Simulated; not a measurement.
**A strain series on MgHfN2 (ordering on rocksalt): isotropic on every length**

MgHfN2 as one 4-atom ordering (R-3m) on the rocksalt lattice, relaxed with r2SCAN, then strained (isotropic on every length; changes of length per length, axes as in the cell below) with the atoms relaxed again within the symmetry that is left. The symmetry is R-3m (No. 166, trigonal); a = 3.181 Å, c = 15.351 Å in the conventional setting, 11.21 Å³ an atom. Around Mg lie 6 N at 2.28 Å; around Hf lie 6 N at 2.20 Å; around N lie 3 Hf at 2.20 Å and 3 Mg at 2.28 Å. These are computed values for a spin-unpolarised cell that may be hypothetical; none is a measurement.

```
CELL_PARAMETERS angstrom
1.59073 0.91841 5.11717
-1.59073 0.91841 5.11717
0.00000 -1.83681 5.11717
ATOMIC_POSITIONS crystal
Mg 0.00000 0.00000 0.00000
Hf 0.50000 0.50000 0.50000
N 0.24562 0.24562 0.24562
N 0.75438 0.75438 0.75438
```

Gaps are the least over each mesh (PBE 10×10×10, r2SCAN 10×10×10, HSE06 6×6×6 when unstrained) and the special points, which keep their unstrained names; stress is the change from the unstrained cell, compression positive.

```
strain (%)  gap, PBE (eV)  gap, r2SCAN (eV)  gap, HSE06 (eV)  edges, HSE06  mean stress, r2SCAN (GPa)  energy rise, r2SCAN (meV/atom)
      -4.0          0.823             1.216            1.819         Γ → F                     +31.13                           113.1
     -3.66          0.858             1.251            1.855         Γ → F                     +27.82                            93.7
       0.0          1.181             1.577            2.182         Γ → F                       0.00                             0.0
      +3.0          1.380             1.774            2.378         Γ → F                     -14.66                            51.3
```

Between zero and the nearest strains the slope of the HSE06 gap against strain is +0.089 eV per percent for negative and +0.066 for positive strain.

Spin-orbit coupling is left out, which matters wherever the heavy atoms make up the band edges.

Wall times with 4 atoms in the input: PBE single point (4 runs), 1 to 13 s each; r2SCAN single point (4 runs), 1.7 to 33 s each; HSE06 single point (4 runs), 33 s to 7.8 min each. They ran on 2 to 4 threads (processor not recorded). Each time covers all that its run computed. The program was a development build.
